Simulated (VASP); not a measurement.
# Rb2S in VASP: one cell, several levels of theory, part 2 of 2

VASP 6.6.1, plane waves, PAW. Earlier steps stand in the parts before.

## (3) r2SCAN at this geometry

The input, INCAR:

```
ENCUT = 520.000000
SIGMA = 0.010000
EDIFF = 1.00e-07
ALGO = Normal
METAGGA = R2SCAN
PREC = Accurate
IBRION = -1
ISIF = 2
ISMEAR = 0
NBANDS = 19
NELM = 120
NSW = 0
LASPH = .TRUE.
LCHARG = .FALSE.
LWAVE = .FALSE.
LREAL = .FALSE.
```

The input, KPOINTS:

```
KPOINTS created by Atomic Simulation Environment
0
Gamma
6 6 6
0 0 0
```

The input, KPOINTS_OPT:

```
special points
7
Reciprocal
0.0000000000 0.0000000000 0.0000000000 1
0.5000000000 0.0000000000 0.5000000000 1
0.6250000000 0.2500000000 0.6250000000 1
0.3750000000 0.3750000000 0.7500000000 1
0.5000000000 0.5000000000 0.5000000000 1
0.5000000000 0.2500000000 0.7500000000 1
0.5000000000 0.5000000000 0.0000000000 1
```

The input, POSCAR:

```
S  Rb
 1.0000000000000000
     0.0000000000000000    3.8844789600000000    3.9077858337000002
     3.8844789600000000    0.0000000000000000    3.9077858337000002
     3.8844789600000000    3.8844789600000000    0.0000000000000000
 S   Rb
   1   2
Cartesian
  0.0000000000000000  0.0000000000000000  0.0000000000000000
  1.9422394800000002  1.9422394800000002  1.9538929168499999
  5.8267184400000014  5.8267184400000014  5.8616787505499994
```

Command:

```console
$ mpirun -np 1 vasp_std
```

Standard output, without the iteration lines:

```text
POSCAR found type information on POSCAR S Rb
 POSCAR found :  2 types and       3 ions
 -----------------------------------------------------------------------------
|                                                                             |
|                                                                             |
|     You enforced a specific xc type in the INCAR file but a different       |
|     I HOPE YOU KNOW WHAT YOU ARE DOING!                                     |
|                                                                             |
 -----------------------------------------------------------------------------

 LDA part: xc-table for (None), standard interpolation
 POSCAR, INCAR and KPOINTS ok, starting setup
 FFT: planning ... GRIDC
 FFT: planning ... GRID_SOFT
 FFT: planning ... GRID
 WAVECAR not read
 entering main loop
 Start KPOINTS_OPT (optional k-point list driver)
k-point batch [1-7\7]
```

OSZICAR:

```text
N       E                     dE             d eps       ncg     rms          rms(c)
DAV:   1     0.982143091056E+02    0.98214E+02   -0.10509E+04  1140   0.107E+03
DAV:   2    -0.362656996010E+02   -0.13448E+03   -0.13068E+03  1455   0.216E+02
DAV:   3    -0.480768065458E+02   -0.11811E+02   -0.11777E+02  1956   0.596E+01
DAV:   4    -0.483166331384E+02   -0.23983E+00   -0.23969E+00  1594   0.826E+00
DAV:   5    -0.483263786541E+02   -0.97455E-02   -0.97451E-02  1740   0.118E+00    0.451E+00
DAV:   6    -0.395856381461E+02    0.87407E+01   -0.33743E+00  1708   0.935E+00    0.447E+00
DAV:   7    -0.394111659877E+02    0.17447E+00   -0.16079E+00  1341   0.494E+00    0.242E+00
DAV:   8    -0.394637818273E+02   -0.52616E-01   -0.19459E-01  1277   0.217E+00    0.119E+00
DAV:   9    -0.394689350620E+02   -0.51532E-02   -0.40576E-02  1221   0.120E+00    0.586E-01
DAV:  10    -0.394709324207E+02   -0.19974E-02   -0.20698E-02  1455   0.521E-01    0.504E-01
DAV:  11    -0.394716221308E+02   -0.68971E-03   -0.11111E-02  1221   0.459E-01    0.875E-02
DAV:  12    -0.394714838273E+02    0.13830E-03   -0.13527E-03  1309   0.152E-01    0.206E-02
DAV:  13    -0.394715124835E+02   -0.28656E-04   -0.10309E-04  1277   0.575E-02    0.255E-02
DAV:  14    -0.394715118048E+02    0.67872E-06   -0.43336E-05  1916   0.220E-02    0.193E-02
DAV:  15    -0.394715118706E+02   -0.65858E-07   -0.22808E-06  1368   0.813E-03    0.113E-02
DAV:  16    -0.394715112654E+02    0.60523E-06   -0.13998E-06  1099   0.446E-03    0.609E-03
DAV:  17    -0.394715111675E+02    0.97880E-07   -0.27351E-07  1220   0.245E-03
   1 F= -.39471511E+02 E0= -.39471511E+02  d E =-.677742E-68
       N       E                     dE             ncg
DAV:   1     0.247225967520E+03   -0.46800E+04      266
DAV:   2    -0.674498066547E+03   -0.92172E+03      325
DAV:   3    -0.751105937880E+03   -0.76608E+02      441
DAV:   4    -0.752580664441E+03   -0.14747E+01      355
DAV:   5    -0.752633004968E+03   -0.52341E-01      401
DAV:   6    -0.752633456727E+03   -0.45176E-03      379
DAV:   7    -0.752633466102E+03   -0.93748E-05      393
DAV:   8    -0.752633466327E+03   -0.22439E-06      344
DAV:   9    -0.752633466335E+03   -0.81750E-08      305
```

Parts of OUTCAR:

```text
k-points           NKPTS =     30   k-points in BZ     NKDIM =     30   number of bands    NBANDS=     19

   NELECT =      24.0000    total number of electrons

   dimension x,y,z NGX =    42 NGY =   42 NGZ =   42
   dimension x,y,z NGXF=    84 NGYF=   84 NGZF=   84

  energy-cutoff  :      520.00
  volume of cell :      117.93
      direct lattice vectors                 reciprocal lattice vectors
     0.000000000  3.884478960  3.907785834    -0.128717392  0.128717392  0.127949694
     3.884478960  0.000000000  3.907785834     0.128717392 -0.128717392  0.127949694
     3.884478960  3.884478960  0.000000000     0.128717392  0.128717392 -0.127949694

 k-points in reciprocal lattice and weights: KPOINTS created by Atomic Simulation Env
   0.00000000  0.00000000  0.00000000       0.005
   0.16666667  0.00000000  0.00000000       0.037
   0.33333333  0.00000000  0.00000000       0.037
   0.50000000 -0.00000000  0.00000000       0.019
   0.16666667  0.16666667  0.00000000       0.009
   0.33333333  0.16666667  0.00000000       0.037
   0.50000000  0.16666667  0.00000000       0.037
  -0.33333333  0.16666667  0.00000000       0.037
[... 22 more k-points ...]

 E-fermi :  -0.1371

 k-point     1 :       0.0000    0.0000    0.0000
  band No.  band energies     occupation
      1     -27.4347      2.00000
      2     -27.3218      2.00000
      3     -11.1481      2.00000
      4     -11.1481      2.00000
      5     -11.1279      2.00000
      6     -10.7811      2.00000
      7     -10.7735      2.00000
      8     -10.7735      2.00000
      9     -10.3369      2.00000
     10      -0.6279      2.00000
     11      -0.6232      2.00000
     12      -0.6232      2.00000
     13       2.0919      0.00000
     14       4.8838      0.00000
     15       4.9058      0.00000
     16       6.7875      0.00000
     17       6.8570      0.00000
     18       6.8570      0.00000
     19       8.9500      0.00000

 k-point     2 :       0.1667    0.0000    0.0000
  band No.  band energies     occupation
      1     -27.4268      2.00000
      2     -27.3291      2.00000
      3     -11.1504      2.00000
      4     -11.1272      2.00000
      5     -11.1130      2.00000
      6     -10.9691      2.00000
      7     -10.8066      2.00000
      8     -10.8028      2.00000
      9     -10.1298      2.00000
     10      -0.7111      2.00000
     11      -0.5774      2.00000
     12      -0.5737      2.00000
     13       2.5989      0.00000
     14       4.9805      0.00000
     15       5.0043      0.00000
     16       6.2474      0.00000
     17       6.9878      0.00000
     18       7.0214      0.00000
     19       8.3129      0.00000

 k-point     3 :       0.3333    0.0000    0.0000
  band No.  band energies     occupation
      1     -27.4055      2.00000
      2     -27.3491      2.00000
      3     -11.3064      2.00000
      4     -11.0671      2.00000
      5     -11.0591      2.00000
      6     -11.0255      2.00000
      7     -10.8799      2.00000
      8     -10.8796      2.00000
      9      -9.9044      2.00000
     10      -0.7589      2.00000
     11      -0.4765      2.00000
     12      -0.4716      2.00000
     13       3.5275      0.00000
     14       5.2607      0.00000
     15       5.2882      0.00000
     16       5.5443      0.00000
     17       7.2629      0.00000
     18       7.2652      0.00000
     19       7.4204      0.00000

 k-point     4 :       0.5000   -0.0000    0.0000
  band No.  band energies     occupation
      1     -27.3771      2.00000
      2     -27.3769      2.00000
      3     -11.3981      2.00000
      4     -11.0110      2.00000
      5     -10.9861      2.00000
      6     -10.9817      2.00000
      7     -10.9690      2.00000
      8     -10.9645      2.00000
      9      -9.8248      2.00000
     10      -0.7394      2.00000
     11      -0.4245      2.00000
     12      -0.4188      2.00000
     13       4.0141      0.00000
     14       5.0357      0.00000
     15       5.4808      0.00000
     16       5.5100      0.00000
     17       7.3806      0.00000
     18       7.3954      0.00000
     19       7.4911      0.00000

 k-point     5 :       0.1667    0.1667    0.0000
  band No.  band energies     occupation
      1     -27.4253      2.00000
      2     -27.3304      2.00000
      3     -11.1734      2.00000
      4     -11.1734      2.00000
      5     -11.1134      2.00000
      6     -11.0178      2.00000
      7     -10.7589      2.00000
      8     -10.7589      2.00000
      9     -10.1012      2.00000
     10      -0.7954      2.00000
     11      -0.5285      2.00000
     12      -0.5285      2.00000
     13       2.7558      0.00000
     14       4.7278      0.00000
     15       5.1169      0.00000
     16       6.6976      0.00000
     17       6.8437      0.00000
     18       6.8437      0.00000
     19       7.5524      0.00000

 k-point     6 :       0.3333    0.1667    0.0000
  band No.  band energies     occupation
      1     -27.4105      2.00000
      2     -27.3440      2.00000
      3     -11.3614      2.00000
      4     -11.1695      2.00000
      5     -11.1525      2.00000
      6     -10.9156      2.00000
      7     -10.8025      2.00000
      8     -10.7763      2.00000
      9      -9.9305      2.00000
     10      -0.8357      2.00000
     11      -0.4630      2.00000
     12      -0.4317      2.00000
     13       3.4347      0.00000
     14       4.6622      0.00000
     15       5.4076      0.00000
     16       6.3144      0.00000
     17       6.7361      0.00000
     18       6.8982      0.00000
     19       7.6035      0.00000

 k-point     7 :       0.5000    0.1667    0.0000
  band No.  band energies     occupation
      1     -27.3870      2.00000
      2     -27.3666      2.00000
      3     -11.4936      2.00000
      4     -11.1348      2.00000
      5     -11.1118      2.00000
      6     -10.8908      2.00000
      7     -10.8451      2.00000
      8     -10.8214      2.00000
      9      -9.8259      2.00000
     10      -0.7267      2.00000
     11      -0.4683      2.00000
     12      -0.3789      2.00000
     13       3.6654      0.00000
     14       5.1407      0.00000
     15       5.6794      0.00000
     16       5.7123      0.00000
     17       6.8314      0.00000
     18       7.0726      0.00000
     19       7.8127      0.00000

 k-point     8 :      -0.3333    0.1667    0.0000
  band No.  band energies     occupation
      1     -27.3925      2.00000
      2     -27.3614      2.00000
      3     -11.4577      2.00000
      4     -11.1268      2.00000
      5     -11.0120      2.00000
      6     -10.9771      2.00000
      7     -10.9426      2.00000
      8     -10.7612      2.00000
      9      -9.8467      2.00000
     10      -0.7041      2.00000
     11      -0.4837      2.00000
     12      -0.4260      2.00000
     13       3.6491      0.00000
     14       5.0906      0.00000
     15       5.4732      0.00000
     16       5.9977      0.00000
     17       6.8791      0.00000
     18       7.1793      0.00000
     19       7.4578      0.00000

 k-point     9 :      -0.1667    0.1667    0.0000
  band No.  band energies     occupation
      1     -27.4147      2.00000
      2     -27.3403      2.00000
      3     -11.2804      2.00000
      4     -11.0910      2.00000
      5     -11.0678      2.00000
      6     -11.0442      2.00000
      7     -10.8970      2.00000
      8     -10.7507      2.00000
      9      -9.9798      2.00000
     10      -0.7623      2.00000
     11      -0.5239      2.00000
     12      -0.4977      2.00000
     13       3.2049      0.00000
     14       4.9697      0.00000
     15       5.1172      0.00000
     16       6.1743      0.00000
     17       6.9157      0.00000
     18       7.3894      0.00000
     19       7.5911      0.00000

 k-point    10 :       0.3333    0.3333    0.0000
  band No.  band energies     occupation
      1     -27.4062      2.00000
      2     -27.3474      2.00000
      3     -11.5186      2.00000
      4     -11.2229      2.00000
      5     -11.2229      2.00000
      6     -10.7880      2.00000
      7     -10.7297      2.00000
      8     -10.7297      2.00000
      9      -9.8840      2.00000
     10      -0.9594      2.00000
     11      -0.3457      2.00000
     12      -0.3457      2.00000
     13       3.4292      0.00000
     14       4.7852      0.00000
     15       5.6644      0.00000
     16       5.7771      0.00000
     17       6.9960      0.00000
     18       6.9960      0.00000
     19       7.5366      0.00000

[... the tables of k-points 11 to 30 left out ...]

  Total       -0.0229617     -0.0229617     -0.1052163      0.0000000     -0.0000000     -0.0000000
  in kB       -0.3119530     -0.3119530     -1.4294443      0.0000000     -0.0000000     -0.0000000
  external PRESSURE =      -0.6844501 kB  Pullay stress =       0.0000000 kB

 POSITION                                       TOTAL-FORCE (eV/Angst)
 -----------------------------------------------------------------------------------
      0.00000      0.00000      0.00000        -0.000000     -0.000000     -0.000000
      1.94224      1.94224      1.95389         0.000000      0.000000     -0.000000
      5.82672      5.82672      5.86168        -0.000000     -0.000000      0.000000
 -----------------------------------------------------------------------------------
    total drift:                               -0.000000     -0.000000     -0.000000

  FREE ENERGIE OF THE ION-ELECTRON SYSTEM (eV)
  ---------------------------------------------------
  free  energy   TOTEN  =       -39.4715111675 eV

  energy  without entropy=      -39.4715111675  energy(sigma->0) =      -39.47151117
```

Wall time 5.7 min (1 MPI rank of Intel Xeon Platinum 8488C, shared host); peak memory 0.34 GiB.

The levels at the points of KPOINTS_OPT are read from vasprun.xml.

Near the gap, in eV above the top of the last filled band v; c is the band after it:

| point | v−1 | v | c | c+1 |
| --- | --- | --- | --- | --- |
| Γ | -0.36 | -0.36 | 2.35 | 5.14 |
| X | -0.01 | 0.00 | 3.39 | 5.33 |
| U | -0.16 | -0.05 | 3.53 | 5.45 |
| K | -0.16 | -0.05 | 3.52 | 5.47 |
| L | -0.17 | -0.16 | 4.27 | 5.29 |
| W | -0.35 | -0.01 | 3.52 | 5.63 |

r2SCAN gives an indirect gap of 2.35 eV, from (0.50, 0.50, 0.00) to Γ; the least direct gap is 2.72 eV. The pressure is -0.07 GPa; the forces vanish within 0.01 eV/Å.

## (4) Results

What follows sums up all 2 parts.

```
 level  gap (eV)  pressure (GPa)
   PBE      2.00            0.33
r2SCAN      2.35           -0.07
```

The gap runs from 2.00 eV (PBE) to 2.35 eV (r2SCAN).
